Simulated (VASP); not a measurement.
# CsH in VASP: one cell, several levels of theory, part 2 of 2

The system is CsH, a lower-symmetry cell derived from the CsCl type prototype, a generated structure that needn't be the ground state.

VASP 6.6.1, plane waves, PAW. Earlier steps stand in the parts before.

## Step 3: Single point with r2SCAN

INCAR reads:

```
ENCUT = 520.000000
SIGMA = 0.010000
EDIFF = 1.00e-07
ALGO = Normal
METAGGA = R2SCAN
PREC = Accurate
IBRION = -1
ISIF = 2
ISMEAR = 0
NBANDS = 12
NELM = 120
NSW = 0
LASPH = .TRUE.
LCHARG = .FALSE.
LWAVE = .FALSE.
LREAL = .FALSE.
```

KPOINTS reads:

```
KPOINTS created by Atomic Simulation Environment
0
Gamma
6 6 6
0 0 0
```

KPOINTS_OPT reads:

```
special points
5
Reciprocal
0.0000000000 0.0000000000 0.0000000000 1
0.0000000000 0.5000000000 0.0000000000 1
0.5000000000 0.5000000000 0.0000000000 1
0.5000000000 0.5000000000 0.5000000000 1
0.0000000000 0.0000000000 0.5000000000 1
```

POSCAR reads:

```
Cs H
 1.0000000000000000
     3.8378749865000001    0.0247850844000000    0.0247850844000000
     0.0247850844000000    3.8378749865000001    0.0247850844000000
     0.0247850844000000    0.0247850844000000    3.8378749865000001
 Cs  H
   1   1
Cartesian
  0.0000000000000000  0.0000000000000000  0.0000000000000000
  1.9437225776499996  1.9437225776499996  1.9437225776499998
```

Run with:

```sh
$ mpirun -np 1 vasp_std
```

Standard output, without the iteration lines:

```text
POSCAR found type information on POSCAR CsH
 POSCAR found :  2 types and       2 ions
 -----------------------------------------------------------------------------
|                                                                             |
|                                                                             |
|     You enforced a specific xc type in the INCAR file but a different       |
|     I HOPE YOU KNOW WHAT YOU ARE DOING!                                     |
|                                                                             |
 -----------------------------------------------------------------------------

 LDA part: xc-table for (None), standard interpolation
 POSCAR, INCAR and KPOINTS ok, starting setup
 FFT: planning ... GRIDC
 FFT: planning ... GRID_SOFT
 FFT: planning ... GRID
 WAVECAR not read
 entering main loop
 Start KPOINTS_OPT (optional k-point list driver)
k-point batch [1-5\5]
```

OSZICAR:

```text
N       E                     dE             d eps       ncg     rms          rms(c)
DAV:   1     0.169891971790E+02    0.16989E+02   -0.43151E+03   768   0.711E+02
DAV:   2    -0.284891535079E+02   -0.45478E+02   -0.42499E+02   960   0.119E+02
DAV:   3    -0.316731977778E+02   -0.31840E+01   -0.31783E+01   932   0.334E+01
DAV:   4    -0.316948691658E+02   -0.21671E-01   -0.21669E-01   892   0.317E+00
DAV:   5    -0.316949399188E+02   -0.70753E-04   -0.70752E-04   940   0.190E-01    0.329E+00
DAV:   6    -0.291138262324E+02    0.25811E+01   -0.51611E-01   868   0.454E+00    0.177E+00
DAV:   7    -0.289462207526E+02    0.16761E+00   -0.11314E+00   892   0.407E+00    0.928E-01
DAV:   8    -0.289555729145E+02   -0.93522E-02   -0.11253E-01   828   0.173E+00    0.308E-01
DAV:   9    -0.289589733307E+02   -0.34004E-02   -0.13240E-02   812   0.951E-01    0.272E-01
DAV:  10    -0.289560026328E+02    0.29707E-02   -0.35427E-03   884   0.252E-01    0.267E-02
DAV:  11    -0.289559530407E+02    0.49592E-04   -0.34342E-04   852   0.106E-01    0.126E-02
DAV:  12    -0.289559537771E+02   -0.73635E-06   -0.11265E-05   912   0.190E-02    0.244E-03
DAV:  13    -0.289559545838E+02   -0.80672E-06   -0.96435E-07   880   0.601E-03    0.107E-03
DAV:  14    -0.289559543740E+02    0.20984E-06   -0.10332E-07   696   0.153E-03    0.163E-04
DAV:  15    -0.289559543074E+02    0.66584E-07   -0.17232E-08   476   0.741E-04
   1 F= -.28955954E+02 E0= -.28955954E+02  d E =-.104381E-46
       N       E                     dE             ncg
DAV:   1     0.388999570484E+03   -0.14197E+04      120
DAV:   2     0.132096249565E+03   -0.25690E+03      160
DAV:   3     0.115748063824E+03   -0.16348E+02      144
DAV:   4     0.115640934966E+03   -0.10713E+00      148
DAV:   5     0.115640578445E+03   -0.35652E-03      148
DAV:   6     0.115640577205E+03   -0.12404E-05      160
DAV:   7     0.115640577199E+03   -0.58133E-08      160
```

Parts of OUTCAR:

```text
k-points           NKPTS =     32   k-points in BZ     NKDIM =     32   number of bands    NBANDS=     12

   NELECT =      10.0000    total number of electrons

   dimension x,y,z NGX =    30 NGY =   30 NGZ =   30
   dimension x,y,z NGXF=    60 NGYF=   60 NGZF=   60

  energy-cutoff  :      520.00
  volume of cell :       56.52
      direct lattice vectors                 reciprocal lattice vectors
     3.837874987  0.024785084  0.024785084     0.260582454 -0.001672049 -0.001672049
     0.024785084  3.837874987  0.024785084    -0.001672049  0.260582454 -0.001672049
     0.024785084  0.024785084  3.837874987    -0.001672049 -0.001672049  0.260582454

 k-points in reciprocal lattice and weights: KPOINTS created by Atomic Simulation Env
   0.00000000  0.00000000  0.00000000       0.005
   0.16666667  0.00000000  0.00000000       0.028
   0.33333333 -0.00000000 -0.00000000       0.028
   0.50000000  0.00000000  0.00000000       0.014
   0.16666667  0.16666667  0.00000000       0.028
   0.33333333  0.16666667  0.00000000       0.056
   0.50000000  0.16666667  0.00000000       0.056
  -0.33333333  0.16666667  0.00000000       0.056
[... 24 more k-points ...]

 E-fermi :   0.5219

 k-point     1 :       0.0000    0.0000    0.0000
  band No.  band energies     occupation
      1     -22.0741      2.00000
      2      -7.7946      2.00000
      3      -7.7946      2.00000
      4      -7.7881      2.00000
      5      -1.4676      2.00000
      6       4.2278      0.00000
      7       4.2278      0.00000
      8       8.2573      0.00000
      9      10.2883      0.00000
     10      10.2883      0.00000
     11      10.3320      0.00000
     12      11.3155      0.00000

 k-point     2 :       0.1667    0.0000    0.0000
  band No.  band energies     occupation
      1     -22.0363      2.00000
      2      -8.2177      2.00000
      3      -7.7583      2.00000
      4      -7.7543      2.00000
      5      -1.0877      2.00000
      6       4.3904      0.00000
      7       4.6796      0.00000
      8       7.6978      0.00000
      9       8.8120      0.00000
     10       8.8488      0.00000
     11      10.3910      0.00000
     12      12.0788      0.00000

 k-point     3 :       0.3333   -0.0000   -0.0000
  band No.  band energies     occupation
      1     -21.9588      2.00000
      2      -8.9415      2.00000
      3      -7.6839      2.00000
      4      -7.6806      2.00000
      5      -0.3167      2.00000
      6       4.2436      0.00000
      7       4.7720      0.00000
      8       7.4537      0.00000
      9       7.4957      0.00000
     10       9.0797      0.00000
     11      10.5959      0.00000
     12      11.5526      0.00000

 k-point     4 :       0.5000    0.0000    0.0000
  band No.  band energies     occupation
      1     -21.9191      2.00000
      2      -9.2602      2.00000
      3      -7.6458      2.00000
      4      -7.6430      2.00000
      5       0.1554      2.00000
      6       3.5918      0.00000
      7       5.0038      0.00000
      8       6.9656      0.00000
      9       7.0076      0.00000
     10      10.7091      0.00000
     11      10.7672      0.00000
     12      11.6903      0.00000

 k-point     5 :       0.1667    0.1667    0.0000
  band No.  band energies     occupation
      1     -21.9991      2.00000
      2      -8.2084      2.00000
      3      -8.1212      2.00000
      4      -7.7212      2.00000
      5      -0.8199      2.00000
      6       4.5940      0.00000
      7       5.2118      0.00000
      8       6.8668      0.00000
      9       8.6737      0.00000
     10       8.9071      0.00000
     11       9.4837      0.00000
     12      11.0342      0.00000

 k-point     6 :       0.3333    0.1667    0.0000
  band No.  band energies     occupation
      1     -21.9226      2.00000
      2      -8.8752      2.00000
      3      -8.0605      2.00000
      4      -7.6489      2.00000
      5      -0.3235      2.00000
      6       4.4286      0.00000
      7       5.5021      0.00000
      8       7.0067      0.00000
      9       7.6497      0.00000
     10       9.0632      0.00000
     11       9.5319      0.00000
     12      11.3508      0.00000

 k-point     7 :       0.5000    0.1667    0.0000
  band No.  band energies     occupation
      1     -21.8831      2.00000
      2      -9.1890      2.00000
      3      -8.0136      2.00000
      4      -7.6115      2.00000
      5      -0.0636      2.00000
      6       4.1344      0.00000
      7       5.6395      0.00000
      8       6.5933      0.00000
      9       7.1758      0.00000
     10       9.6804      0.00000
     11      10.7412      0.00000
     12      12.0669      0.00000

 k-point     8 :      -0.3333    0.1667    0.0000
  band No.  band energies     occupation
      1     -21.9222      2.00000
      2      -8.8796      2.00000
      3      -8.0678      2.00000
      4      -7.6482      2.00000
      5      -0.2900      2.00000
      6       4.4313      0.00000
      7       5.4975      0.00000
      8       7.0468      0.00000
      9       7.6337      0.00000
     10       9.0362      0.00000
     11       9.5093      0.00000
     12      11.3022      0.00000

 k-point     9 :      -0.1667    0.1667    0.0000
  band No.  band energies     occupation
      1     -21.9987      2.00000
      2      -8.2139      2.00000
      3      -8.1281      2.00000
      4      -7.7206      2.00000
      5      -0.7916      2.00000
      6       4.5968      0.00000
      7       5.1933      0.00000
      8       6.9899      0.00000
      9       8.6524      0.00000
     10       8.7981      0.00000
     11       9.4911      0.00000
     12      10.9993      0.00000

 k-point    10 :       0.3333    0.3333   -0.0000
  band No.  band energies     occupation
      1     -21.8480      2.00000
      2      -8.7800      2.00000
      3      -8.6895      2.00000
      4      -7.5800      2.00000
      5      -0.4411      2.00000
      6       4.6395      0.00000
      7       6.7891      0.00000
      8       7.1663      0.00000
      9       7.9015      0.00000
     10       8.3955      0.00000
     11       8.6908      0.00000
     12      10.7883      0.00000

[... the tables of k-points 11 to 32 left out ...]

  Total       -0.0675031     -0.0675031     -0.0675031     -0.0225862     -0.0225862     -0.0225862
  in kB       -1.9134453     -1.9134453     -1.9134453     -0.6402288     -0.6402288     -0.6402288
  external PRESSURE =      -1.9134453 kB  Pullay stress =       0.0000000 kB

 POSITION                                       TOTAL-FORCE (eV/Angst)
 -----------------------------------------------------------------------------------
      0.00000      0.00000      0.00000        -0.000000     -0.000000      0.000000
      1.94372      1.94372      1.94372         0.000000      0.000000      0.000000
 -----------------------------------------------------------------------------------
    total drift:                                0.000000      0.000000     -0.000000

  FREE ENERGIE OF THE ION-ELECTRON SYSTEM (eV)
  ---------------------------------------------------
  free  energy   TOTEN  =       -28.9559543074 eV

  energy  without entropy=      -28.9559543074  energy(sigma->0) =      -28.95595431
```

Hardware: 1 MPI rank of Intel Xeon Platinum 8488C, shared host.

The levels at the points of KPOINTS_OPT are read from vasprun.xml.

Near the gap, in eV above the top of the last filled band v; c is the band after it:

```
point    v−1      v     c   c+1
    Γ  -8.21  -1.89  3.80  3.80
    X  -8.07  -0.27  3.17  4.58
    M  -7.93  -1.20  4.95  6.77
    R  -9.15   0.00  3.08  3.20
```

Gap with r2SCAN: 3.08 eV, direct (R). Pressure: -0.19 GPa; the forces vanish within 0.01 eV/Å.

## Step 4: Summary

This closing draws on all 2 parts.

```
 level  gap (eV)  pressure (GPa)  unnamed: gap (eV)  unnamed: pressure (GPa)
   PBE      2.60            0.20              2.64                    0.17
r2SCAN      3.08           -0.19              3.11                   -0.24
```

**Reading.** The gap runs from 2.60 eV (PBE) to 3.08 eV (r2SCAN). Spin-orbit coupling is left out, though the cell holds Cs (Z = 55). The two programs agree on the gap within 0.05 eV, far less than the spread between functionals. Datasets and cutoffs are each program's own.

Wall times with 2 atoms in the input: PBE single point, 22 s; r2SCAN single point, 76 s. They ran on one MPI rank of Intel Xeon Platinum 8488C. The times give a sense of scale, and aren't a controlled comparison. The machines were shared with other jobs.
